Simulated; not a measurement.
## CuS (NiAs-type structure)

Computed with an electronic-structure code (plane waves, PAW, 420 eV cutoff): PBEsol, scalar-relativistic, collinear spin, 10×10×6 k-mesh, Gaussian smearing of 0.05 eV. The datasets are the program's generated set soft_2.

```cif
data_structure
_symmetry_space_group_name_H-M 'P6_3/mmc'
_symmetry_Int_Tables_number 194
_cell_length_a 3.5533
_cell_length_b 3.5533
_cell_length_c 5.1909
_cell_angle_alpha 90.000
_cell_angle_beta 90.000
_cell_angle_gamma 120.000
_cell_volume 56.76
loop_
_atom_site_label
_atom_site_type_symbol
_atom_site_symmetry_multiplicity
_atom_site_Wyckoff_symbol
_atom_site_fract_x
_atom_site_fract_y
_atom_site_fract_z
_atom_site_occupancy
Cu1 Cu 2 a 0.00000 0.00000 0.00000 1
S1 S 2 c 0.33333 0.66667 0.25000 1
```

The cell came from substitution into a structure type; whether the compound takes it is for experiment to say.

Magnetic state: non-magnetic, site spin moments none.

The cell above was scaled in volume, and shape and atoms were relaxed at each volume within its symmetry. Energies are counted from the cell above.

The cell is relaxed to zero pressure at this level.

| V (Å³/atom) | ΔE (meV/atom) | P (GPa) |
| --- | --- | --- |
| 13.62 | 9.4 | 5.6 |
| 13.91 | ? | ? |
| 14.19 | 0.0 | 0.0 |
| 14.47 | 2.1 | -2.3 |
| 14.76 | 8.2 | -4.4 |

(1) Fill in the withheld row.

(2) What do the points give for the equilibrium volume, the bulk modulus and its pressure derivative (third-order Birch–Murnaghan)?

Answers:

(1) ΔE (meV/atom): 2.2, P (GPa): 2.6.

(2) V0 = 14.19 Å³/atom, B0 = 124 GPa, B0′ = 4.7.

B0·V0 = 123.6 GPa × 14.19 Å³ = 10.94 eV/atom sets the scale: near the minimum ΔE ≈ ½ B0 V0 x², with x = V/V0 − 1, and a pressure of 1.2 GPa squeezes the volume by about 1 %. At the ends of the curve: x = −4.0 % predicts 8.7 meV/atom and the run gives 9.4; x = +4.0 % predicts 8.8 meV/atom and the run gives 8.2. The lopsidedness is anharmonic: atoms resist being pushed together more than being pulled apart.

The starting moments died out; a magnetic state reached from other starts isn't excluded. No antiparallel order was tried, and in such compounds it can hold moments and open a gap where a parallel start collapses. The run is a metal.

Timing: 5 of the runs behind this (inputs of 4 atoms) needed 12 to 22 s of wall time each (median 13 s), on 4 threads (processor not recorded). Launch command: `dft run input.yaml --threads 4 --pin off --max-ram 4096MiB --backend cpu --events-out ev --progress --plain --runs-dir out`. The program was a development build.
